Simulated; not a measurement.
# Structure search for SiAs₅

Method: DFT PBE, scalar-relativistic, plane waves, PAW. Settings: cutoff 420 eV, Γ-centred meshes spaced at most about 0.3 Å⁻¹, and about 0.25 Å⁻¹ or finer for metals (2π included), Gaussian smearing. No spin polarisation.

Energies over the elements count from the elements' standard structures at the same level, with no fitted energy shifts.

Temperature and zero-point effects are left out. The comparison covers the computed candidates alone. No dispersion correction is applied, so the spacing and binding between layers, chains or molecules are poorly described (P-6m2 at 19.0 Å³/atom), and this can change margins and order among such cells. In P-62m, P-6m2 at 19.0 Å³/atom, P-6m2 at 20.6 Å³/atom, P6/mmm, F-43m and others an odd number of electrons in the primitive cell allows no gap without spin; a larger cell or a magnetic state could open one. The reference form of As is held partly by dispersion forces, which this level lacks.

Invented guesses were relaxed alike, and ends that match in structure were merged. ΔE counts from the first row. Coordination counts As atoms around Si (those within 1.25 times the shortest such distance or 1.15 times the sum of covalent radii; a plus sign parts nearer from farther groups; the shortest distance is added where it is long for a bond). The ends were matched against large subsets of the Crystallography Open Database and the Materials Project, so a missing match doesn't prove that a structure is unreported.

```
#        reached from  type and space group  atoms  Å³/atom        coordination  ΔE (meV/atom)  gap on mesh (eV)  in databases
1  Hf5Sc type (P-62m)       P-62m (No. 189)      6     19.4    Si 12 from 3.0 Å              0              0.00      no match
2  Mg5Ga type (P-6m2)       P-6m2 (No. 187)      6     19.0                Si 6             14              0.00      no match
3         random cell       P-6m2 (No. 187)      6     20.6    Si 12 from 3.0 Å            141              0.00      no match
4  YFe5 type (P6/mmm)      P6/mmm (No. 191)      6     21.0  Si 6+12 from 3.1 Å            193              0.00      no match
5         random cell       F-43m (No. 216)      6     20.0    Si 16 from 3.2 Å            211              0.00      no match
6         random cell       P-43m (No. 215)      6     28.3                Si 4            447              0.00      no match
```

The lowest: Space group P-62m (No. 189), hexagonal, a = 5.134 Å, c = 5.096 Å. Si is surrounded by 12 As at 2.95–2.96 Å; around As on a site of symmetry m2m lie 2 As at 2.57 Å, 2 Si at 2.95 Å and 8 As at 3.14–3.18 Å; As on a site of symmetry -6 has 3 Si at 2.96 Å and 9 As at 2.96–3.14 Å. Its energy over the elements is +0.50 eV/atom. It can't be a ground state, since the elements alone are lower. An observed structure of this formula, if there is one, may be missing.

```cif
data_structure
_symmetry_space_group_name_H-M 'P-62m'
_symmetry_Int_Tables_number 189
_cell_length_a 5.1336
_cell_length_b 5.1336
_cell_length_c 5.0963
_cell_angle_alpha 90.000
_cell_angle_beta 90.000
_cell_angle_gamma 120.000
_cell_volume 116.31
loop_
_atom_site_label
_atom_site_type_symbol
_atom_site_symmetry_multiplicity
_atom_site_Wyckoff_symbol
_atom_site_fract_x
_atom_site_fract_y
_atom_site_fract_z
_atom_site_occupancy
Si1 Si 1 b 0.00000 0.00000 0.50000 1
As1 As 3 f 0.71041 0.00000 0.00000 1
As2 As 2 d 0.33333 0.66667 0.50000 1
```

The second: Space group P-6m2 (No. 187), hexagonal, a = 3.004 Å, c = 14.616 Å. Si has 6 As at 2.71 Å and 6 Si at 3.00 Å; As on a site of symmetry 3m is surrounded by 3 Si at 2.71 Å, 6 As at 3.00 Å and 3 As at 3.38 Å; As on a second site of symmetry 3m has 9 As at 2.90–3.00 Å and 3 As at 3.38 Å; As on a site of symmetry -6m2 has 12 As at 2.90–3.00 Å. Counting As atoms around Si, the first has Si 12 from 3.0 Å and the second has Si 6. The first holds As–As units of three or more atoms (shortest 2.57 Å); in the second the shortest As–As distance is 2.90 Å, near bonding range too. Cells relaxed within their symmetry can be saddle points. Some types were kept out of the candidates beforehand, so the set may lack a known form.
